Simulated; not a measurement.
# BaF2 (CdI2 type): other levels of theory at one geometry, part 2 of 2

Aim: keep the cell of BaF2 (CdI2 type) fixed and change the level of theory, to see how the gap and the pressure move. The cell was built by placing the elements on the sites of a structure type; the runs don't test whether it is the stable form.

unnamed code; DFT at several levels, plane waves, PAW. Earlier steps stand in the parts before.

### Step 6. HSE06

input.yaml

```yaml
crystal:
  lattice:
    - [4.2034875388, 0.0, 0.0]
    - [-2.1017437694, 3.6403269931, 0.0]
    - [0.0, 0.0, 5.4535822274]
  atoms:
    - { symbol: Ba, position: [0.0, 0.0, 0.0] }
    - { symbol: F, position: [0.3333333333, 0.6666666667, 0.1799007586] }
    - { symbol: F, position: [0.6666666667, 0.3333333333, 0.8200992414] }
basis:
  ecutwfc: 420
  ecutrho_ratio: 4
kpoints:
  mp_grid: { grid: [6, 6, 4] }
hamiltonian:
  xc: hse06
scf:
  occupations: { method: gaussian, width: 0.05 }
output:
  forces: true
  stress: true
  eigenvalues: true
  populations: true
  write_density: true
  write_potential: true
  elf: true
  volumetric_format: npy
```

Run with:

```
$ dft run input.yaml --threads 2 --pin off --max-ram 2662MiB --backend cpu --events-out ev --progress --plain --runs-dir out
```

The program printed:

```text
Warning: output.stress: scf.convergence.dr2_threshold = 1e-7 eV (the SCF's general default) is looser than the 3e-10 eV advised for a printed stress (1e-10 eV for each atom of the cell: 3). What an SCF threshold leaves in a stress goes as its square root, and in the free energy as the threshold itself, and one threshold admits the most on a small cell: of the crystals measured, under no hybrid functional and no lock of the moments, on runs that ended without the residual-converged pass, on stresses that held no estimate of that error, the worst erred by over 100 MPa in a component at 1e-7 eV an atom and by under 5 at 1e-10. Set scf.convergence.dr2_threshold to 3e-10 eV or tighter. The threshold is an SCF's pass mark: one that does not reach it within its budget of iterations ends unconverged, or closes short of it on a stop that the run arms, and scf.convergence.dr2_threshold's page says what that costs each kind of run
Warning: output.stress: scf.exx.energy_threshold = 1e-6 eV is looser than the 3e-8 eV advised for a stress under a hybrid functional (1e-8 eV for each atom of the cell: 3). Every SCF of the exchange loop can meet its threshold on dr2 while the loop round them stops early: no threshold on dr2 bounds what that leaves in the stress. Set scf.exx.energy_threshold to 3e-8 eV or tighter. The threshold is the loop's pass mark: a loop that does not reach it within its budget of cycles ends unconverged, and scf.exx.energy_threshold's page has the law
Warning: RAYON_NUM_THREADS=2 ignored (pool sized by the plan → 2); use --threads N
Engine: dft, x86_64-unknown-linux-gnu
Pseudopotentials: kind: paw
Pseudopotential: Ba, paw, valence charge 10, recommended cutoff 420 eV (normal), Ba.paw
Pseudopotential: F, paw, valence charge 7, recommended cutoff 420 eV (normal), F.paw
Functional definition: HSE06
  parameter a = 0.25
  parameter omega = 0.11/bohr
  exchange = pbe_x - a*pbe_x_sr(omega) + a*exact_x_sr(omega)
  correlation = pbe_c
Crystal: 3 atoms, lattice volume = 83.451 Å³
Basis set: ecut = 420 eV, 1597 PW (Γ), exchange–correlation on 60×60×80 points (8 copies of the dense FFT grid, shifted against one another)
Bands: 16, of which v1, the nominal top of the filled ones, is band 12 counted from 1 (11 counted from 0)
Symmetry: 12 space group operations
Space group: P-3m1 (ITA 164), of the structure as read, at distance tolerance 4.4e-5 Å
k-points: 24 of 144
Non-local potential: Ba, projectors of the file, l = 0: 3, l = 1: 2, l = 2: 2, l = 3: 2
Non-local potential: F, projectors of the file, l = 0: 2, l = 1: 2, l = 2: 1
PAW form: soft (Blöchl's): semilocal exchange-correlation on the pseudo side does not see the compensation charge
PAW frozen core: Ba, regenerated for the run's functional, and the local potential with it (the file was generated under x = pbe(κ = 0.804, μ = 0.2195149727645171), c = pbe(β = 0.06672455060314922))
PAW frozen core: F, regenerated for the run's functional, and the local potential with it (the file was generated under x = pbe(κ = 0.804, μ = 0.2195149727645171), c = pbe(β = 0.06672455060314922))
PAW one-centre angular grid: Ba, 194 points (default); XC on 64 Gauss nodes
PAW one-centre angular grid: F, 110 points (default); XC on 64 Gauss nodes
Initial density: superposition of atomic densities (neutral atoms: chi_scale 0, normalization atom), corrected by the library's trained network
Initial wavefunctions: pseudopotential atomic-orbital guess
Functional: x = pbe(κ = 0.804, μ = 0.2195149727645171), c = pbe(β = 0.06672455060314922), warm-up for x = pbe(κ = 0.804, μ = 0.2195149727645171) + 0.25 (exact − pbe) at short range (hse, ω = 0.20786987370883472 Å⁻¹), c = pbe(β = 0.06672455060314922); HSE06 as pw.x's `hse` composes it (authors' and Libxc's form: `xc: wpbeh`)
SCF iter   1: F=—  HF=-7571.869684 eV  |F-HF|=—  |Δ(HF+E_count)|=         —  Δρ=7.27e-4  dr2=3.82e-4  ethr=1.77e-3  ⟨swp⟩=2.3  Hψ=3153  notcnv=0
preconditioner: auto → none  [insulator: Δε(μ)=5.770 eV  Ē_g=15.933 eV  σ=0.050 eV  W_gap=1.00  n_scr=20 (ndim 8)  ℏωp=19.9 eV  f_vac=0.333  D(μ)=0.00/eV (n_scr^D=0)]
SCF iter   2: F=-7571.870276 eV  HF=-7571.870204 eV  |F-HF|=7.18e-5  |Δ(HF+E_count)|=   5.20e-4  Δρ=4.72e-4  dr2=1.11e-4  ethr=1.59e-6  ⟨swp⟩=5.2  Hψ=1365  notcnv=0  defer=4
SCF 1 stopped early in 2 iterations: F = -7571.870276 eV  dr2 = 1.11e-4
Initial density: handed on by an earlier stage of this run
Initial wavefunctions: those handed on with the density
Functional: x = pbe(κ = 0.804, μ = 0.2195149727645171) + 0.25 (exact − pbe) at short range (hse, ω = 0.20786987370883472 Å⁻¹), c = pbe(β = 0.06672455060314922); HSE06 as pw.x's `hse` composes it (authors' and Libxc's form: `xc: wpbeh`)
Exchange kernel: α = 0.2500, screened, ω = 0.2079 Å⁻¹, Wigner–Seitz truncation, v(0) = 1046.6686 eV·Å³, q-mesh 6×6×4, nearest image of the exchange supercell L = 21.81 Å, pair-density grid 24×24×27, without the augmentation charges, whose exchange is taken in its separable form by FFT convolution over the k-point mesh (sized by the pseudopotential files, 25×25×40 at the most), smooth part of the exact exchange by density-matrix convolution
Frozen-core exchange: fock
SCF iter   1: F=—  HF=-7576.388571 eV  |F-HF|=—  |Δ(HF+E_count)|=         —  Δρ=7.57e-3  dr2=6.49e-2  ethr=4.62e-6  ⟨swp⟩=9.9  Hψ=2124  notcnv=0
preconditioner: auto → none  [insulator: Δε(μ)=7.818 eV  Ē_g=18.416 eV  σ=0.050 eV  W_gap=1.00  n_scr=20 (ndim 8)  ℏωp=19.9 eV  f_vac=0.334  D(μ)=0.00/eV (n_scr^D=0)]
SCF iter   2: F=—  HF=-7576.371010 eV  |F-HF|=—  |Δ(HF+E_count)|=   1.76e-2  Δρ=6.11e-3  dr2=1.11e-2  ethr=4.62e-6  ⟨swp⟩=5.6  Hψ=1574  notcnv=0
SCF iter   3: F=—  HF=-7576.374788 eV  |F-HF|=—  |Δ(HF+E_count)|=   3.78e-3  Δρ=1.99e-3  dr2=2.02e-3  ethr=4.62e-6  ⟨swp⟩=5.2  Hψ=1260  notcnv=0
SCF iter   4: F=—  HF=-7576.374029 eV  |F-HF|=—  |Δ(HF+E_count)|=   7.58e-4  Δρ=8.44e-4  dr2=4.46e-4  ethr=4.62e-6  ⟨swp⟩=2.1  Hψ=675  notcnv=0
iter 5 solved again at ethr=4.58e-8 eV; its pass at ethr=1.46e-6 eV (dr2=1.10e-5 eV) is discarded
SCF iter   5: F=—  HF=-7576.373908 eV  |F-HF|=—  |Δ(HF+E_count)|=   1.21e-4  Δρ=1.76e-4  dr2=7.20e-5  ethr=4.58e-8  ⟨swp⟩=4.8  Hψ=1902  notcnv=0
eigensolver tolerance schedule calibrated: the retry pair's looser diagonalisation under-reported the residual by θ = 0.38 (0.25/decade); ethr = c·dr2/N_el runs at the constant in force after the calibration composes with the one it found (an armed cap, an earlier calibration), c = 1.6e-2
SCF iter   6: F=—  HF=-7576.374575 eV  |F-HF|=—  |Δ(HF+E_count)|=   6.67e-4  Δρ=6.70e-4  dr2=2.47e-4  ethr=1.17e-8  ⟨swp⟩=6.1  Hψ=1652  notcnv=0  defer=1
SCF iter   7: F=—  HF=-7576.374499 eV  |F-HF|=—  |Δ(HF+E_count)|=   7.64e-5  Δρ=1.29e-4  dr2=1.02e-5  ethr=1.17e-8  ⟨swp⟩=6.0  Hψ=1301  notcnv=0
SCF iter   8: F=-7576.374497 eV  HF=-7576.374496 eV  |F-HF|=1.35e-6  |Δ(HF+E_count)|=   3.10e-6  Δρ=2.34e-6  dr2=8.55e-7  ethr=6.23e-9  ⟨swp⟩=4.8  Hψ=1052  notcnv=0
SCF 2 stopped early in 8 iterations: F = -7576.374497 eV  dr2 = 8.55e-7
  Residual-converged pass: ⟨swp⟩=4.0  Hψ=1117  notcnv=0  max |occ|·‖R‖ = 5.8e-6 eV (tolerance 6.7e-6 eV)  dr2=8.55e-7  dr2_onsite=1.10e-9  max |Δocc| = 0.0e0
hybrid outer 1: dexx = +8.546e-3 eV, tail = 1.56e-5 eV
Exchange kernel: α = 0.2500, screened, ω = 0.2079 Å⁻¹, Wigner–Seitz truncation, v(0) = 1046.6686 eV·Å³, q-mesh 6×6×4, nearest image of the exchange supercell L = 21.81 Å, pair-density grid 24×24×27, without the augmentation charges, whose exchange is taken in its separable form by FFT convolution over the k-point mesh (sized by the pseudopotential files, 25×25×40 at the most), smooth part of the exact exchange by density-matrix convolution
Frozen-core exchange: fock
SCF iter   1: F=—  HF=-7576.374574 eV  |F-HF|=—  |Δ(HF+E_count)|=         —  Δρ=7.79e-5  dr2=3.82e-6  ethr=3.24e-7  ⟨swp⟩=5.7  Hψ=1009  notcnv=0
preconditioner: auto → none  [insulator: Δε(μ)=7.585 eV  Ē_g=18.257 eV  σ=0.050 eV  W_gap=1.00  n_scr=20 (ndim 8)  ℏωp=19.9 eV  f_vac=0.343  D(μ)=0.00/eV (n_scr^D=0)]
SCF iter   2: F=—  HF=-7576.374573 eV  |F-HF|=—  |Δ(HF+E_count)|=   8.84e-7  Δρ=1.94e-5  dr2=1.79e-7  ethr=2.46e-9  ⟨swp⟩=4.8  Hψ=1225  notcnv=0
SCF iter   3: F=—  HF=-7576.374573 eV  |F-HF|=—  |Δ(HF+E_count)|=   1.82e-7  Δρ=7.47e-6  dr2=4.65e-8  ethr=1.02e-10  ⟨swp⟩=5.2  Hψ=1470  notcnv=0  defer=4
SCF iter   4: F=-7576.374573 eV  HF=-7576.374573 eV  |F-HF|=1.24e-9  |Δ(HF+E_count)|=   1.78e-8  Δρ=1.55e-6  dr2=1.49e-9  ethr=2.91e-11  ⟨swp⟩=5.0  Hψ=1197  notcnv=0
SCF 3 converged in 4 iterations: F = -7576.374573 eV  dr2 = 1.49e-9
  Residual-converged pass: ⟨swp⟩=3.8  Hψ=1086  notcnv=0  max |occ|·‖R‖ = 5.4e-7 eV (tolerance 5.4e-7 eV)  dr2=1.49e-9  dr2_onsite=8.76e-11  max |Δocc| = 0.0e0
hybrid outer 2: dexx = +2.879e-7 eV, tail = 8.86e-9 eV, Δε = 1.27e-3 eV (about 3.55e-5 eV left of the loop's levels), ΔF = 1.50e-3 eV/Å (tail 3.58e-4)
hybrid SCF converged: 2 outer / 12 inner (+2 warm-up), last move |dexx| = 2.88e-7 eV, tail = 8.86e-9 eV
Stability not checked: this state was not tested for a lower state beside it, because the functional holds exact exchange (a hybrid, or Hartree-Fock), whose exchange loop this test does not read (fock_operator; see scf.lower_state_search)
Free energy (F): -7576.374573 eV
Frozen-core exchange: fock
Harris-Foulkes:  -7576.374573 eV  (|F-HF|=1.24e-9)
Internal energy: -7576.374573 eV  (E = F + TS)
E sigma→0 (E₀):  -7576.374573 eV
Fermi energy:    2.448812 eV
--- Per-component energies (eV) ---
  E_band       = -217.576945
  E_kinetic    = 586.835094
  E_local      = -2088.889883  (includes V_loc(G=0)·N_el)
  E_nonlocal   = 200.345691
  E_hartree    = 822.016635
  E_xc         = -264.506759
  E_vxc        = -273.346953  (∫ρ·V_xc dr)
  E_exx        = -72.390904  (= α·E_x^exact, valence–valence)
  E_paw        = -5624.594437  (= ΣΔE_a)
  E_vpaw       = -141.775248  (= ΣTr[D̂ρ^β])
  E_aug_tail   = 0.004086  (compensation charges beyond the density's cutoff)
  E_ewald      = -1134.985473
  E_core_change = -0.208623  (= ΣΔE_core)
  E_smearing   = -0.000000  (= −TS)
  E_closure    = 0.000000  (closes the sum)
  Σ components = -7576.374573   (vs F -7576.374573, Δ=9.09e-13)
--- Forces (eV/Å), atoms counted from 1 ---
  atom   1  Ba     0.00000000     0.00000000     0.00000000
  atom   2  F     -0.00000000     0.00000000    -0.09146557
  atom   3  F      0.00000000    -0.00000000     0.09146557
  max |Σ_I F_I| component: 2.31e-18 eV/Å
--- Stress (GPa, compression-positive) ---
       -0.783869      -0.000000      -0.000000
       -0.000000      -0.783869       0.000000
       -0.000000       0.000000      -0.304991
  P = ⅓ Tr σ = -0.6242 GPa (-6.242 kbar)
--- Band table (eV; the first three rows and the last of 24) ---
  k-point 0: bands = ["-25.6283", "-21.8511", "-21.6165", "-9.4836", "-9.3918", "-9.3918", "-2.6381", "-2.6381", "-2.2379", "-1.5504", "-1.3785", "-1.3785", "6.2402", "9.7027", "9.8255", "9.8255"]
  k-point 1: bands = ["-25.6275", "-21.8543", "-21.6142", "-9.4963", "-9.3909", "-9.3909", "-2.6318", "-2.6318", "-2.1774", "-1.6295", "-1.3879", "-1.3879", "6.8149", "9.7357", "9.7357", "9.7806"]
  k-point 2: bands = ["-25.6267", "-21.8574", "-21.6120", "-9.5090", "-9.3900", "-9.3900", "-2.6256", "-2.6256", "-2.0954", "-1.7293", "-1.3972", "-1.3972", "7.9918", "9.0027", "9.6511", "9.6511"]
  k-point 23: bands = ["-25.3250", "-21.9593", "-21.9593", "-9.7346", "-9.6233", "-9.6233", "-2.1960", "-1.6797", "-1.6797", "-1.6501", "-1.6501", "-1.4863", "8.7882", "8.7882", "9.8639", "10.5619"]
--- Löwdin populations: 3 sites ---
  site symbol       q [e]
     0     Ba      8.1480
     1      F      7.8247
     2      F      7.8247
  spilling = 0.008440 (of n_electrons = 24.000000)
```

Run time: 23 s. Hardware: 2 threads of AMD EPYC 9R45 (Zen 5), shared host; peak memory 2.1 GiB.

Read off: volume 27.817 Å³/atom, pressure -0.62 GPa, gap on the mesh 7.58 eV.

Density in a lattice plane of the grid's cell (edges 4.20 and 5.45 Å, at 0.000 of the third edge), which holds Ba.

Values in e/Å³, 12 rows by 10 columns:
```
1.04 1.33 0.88 0.22 0.08 0.07 0.08 0.22 0.88 1.33
1.01 0.78 0.32 0.10 0.08 0.09 0.08 0.10 0.32 0.78
0.17 0.13 0.06 0.04 0.05 0.07 0.05 0.04 0.06 0.13
0.02 0.02 0.01 0.01 0.02 0.03 0.02 0.01 0.01 0.02
0.00 0.00 0.00 0.00 0.01 0.01 0.01 0.00 0.00 0.00
0.00 0.00 0.00 0.00 0.00 0.00 0.00 0.00 0.00 0.00
0.00 0.00 0.00 0.00 0.01 0.01 0.01 0.00 0.00 0.00
0.02 0.02 0.01 0.01 0.02 0.03 0.02 0.01 0.01 0.02
0.17 0.13 0.06 0.04 0.05 0.07 0.05 0.04 0.06 0.13
1.01 0.78 0.32 0.10 0.08 0.09 0.08 0.10 0.32 0.78
1.04 1.33 0.88 0.22 0.08 0.07 0.08 0.22 0.88 1.33
0.18 0.96 1.15 0.30 0.07 0.05 0.07 0.30 1.15 0.96
```
Columns run along the first of these edges and rows up along the second, over one cell in 10 and 12 even steps from the bottom left corner. Atoms in the plane (fractional): Ba at (0.00, 0.00).

ELF in the same plane.

Ten even steps from ' ' (0.00) to '@' (0.88):
```
  ::**@@@@##::          ::##@@@@**::
**##@@@@@@==..    ..    ..==@@@@@@##
@@@@@@@@**::    ::::::    ::**@@@@@@
@@@@%%**--    ..::--::..    --**%%@@
####++::      ..------..      ::++##
----::        ..::::::..        ::--
              ..........            
                                    
                                    
                                    
                                    
                                    
              ..........            
----::        ..::::::..        ::--
####++::      ..------..      ::++##
@@@@%%**--    ..::--::..    --**%%@@
@@@@@@@@**::    ::::::    ::**@@@@@@
**##@@@@@@==..    ..    ..==@@@@@@##
  ::**@@@@##::          ::##@@@@**::
    ==@@@@##::          ::##@@@@==  
```
Columns run along the first of these edges and rows up along the second, over one cell in 18 and 20 even steps from the bottom left corner. Atoms in the plane (fractional): Ba at (0.00, 0.00).

Both are smooth fields of the valence electrons: close to the nuclei they are not physical.

Outside the cores ELF peaks at 0.82 in the shell around F, 0.6 Å from F.

ELF in the plane through atom 1 (Ba) and two of its nearest F neighbours, 7.2 Å on a side, that atom in the middle and its first bond to the right.

Values, 10 rows by 13 columns:
```
0.59 0.74 0.36 0.04 0.42 0.49 0.24 0.03 0.00 0.00 0.00 0.00 0.00
0.24 0.45 0.81 0.18 0.80 0.73 0.73 0.23 0.01 0.00 0.00 0.00 0.00
0.62 0.74 0.76 0.13 0.79 0.80 0.58 0.08 0.00 0.00 0.01 0.00 0.00
0.35 0.16 0.10 0.03 0.05 0.18 0.50 0.54 0.06 0.11 0.39 0.32 0.09
0.46 0.80 0.78 0.51 0.37 0.83 0.27 0.84 0.38 0.52 0.79 0.82 0.53
0.53 0.82 0.79 0.52 0.38 0.84 0.27 0.83 0.37 0.51 0.78 0.80 0.46
0.09 0.32 0.39 0.11 0.06 0.54 0.50 0.18 0.05 0.03 0.10 0.16 0.35
0.00 0.00 0.01 0.00 0.00 0.08 0.58 0.80 0.79 0.13 0.76 0.74 0.62
0.00 0.00 0.00 0.00 0.01 0.23 0.73 0.73 0.80 0.18 0.81 0.45 0.24
0.00 0.00 0.00 0.00 0.00 0.03 0.24 0.49 0.42 0.04 0.36 0.74 0.59
```
Atoms in the plane (Å from the middle): F (2.6, 0.0), F (-0.8, 2.5), Ba (3.4, -2.5), F (0.8, -2.5), Ba (0.0, 0.0), F (-2.6, 0.0), Ba (-3.4, 2.5).

### Step 7. All levels side by side

What follows sums up all 2 parts.

| level | mesh | gap on the mesh (eV) | gap less HSE06's (eV) | pressure (GPa) | time |
| --- | --- | --- | --- | --- | --- |
| PBE | 10×10×6 | 5.77 | -1.81 | 0.0 | 10 s* |
| LDA | 10×10×6 | 5.63 | -1.95 | -3.4 | 1.2 s |
| PBEsol | 10×10×6 | 5.86 | -1.72 | -1.7 | 1.2 s |
| PBE+SOC | 10×10×6 | 5.73 | -1.85 | 0.0 | 8.6 s* |
| r²SCAN | 10×10×6 | 6.46 | -1.12 | -0.7 | 2.9 s |
| HSE06 | 6×6×4 | 7.58 | 0 | -0.6 | 23 s |

Times are on 2 threads of AMD EPYC 9R45 (Zen 5), shared host. * Includes bands or densities of states.

The pressure runs from -3.4 GPa (LDA) to 0.0 GPa (PBE); a negative pressure means that level wants a smaller cell, a positive one a larger cell. The gap is widest with HSE06 (7.58 eV) and narrowest with LDA (5.63 eV). Spin–orbit coupling alone moves the gap by -0.04 eV. Taking HSE06 as the top rung, r²SCAN comes nearest in gap (-1.12 eV) at 5.6 s of CPU time against 43 s; the meshes differ, and the hybrid has no spin–orbit coupling. Total energies of different levels have different zeros and can't be compared.
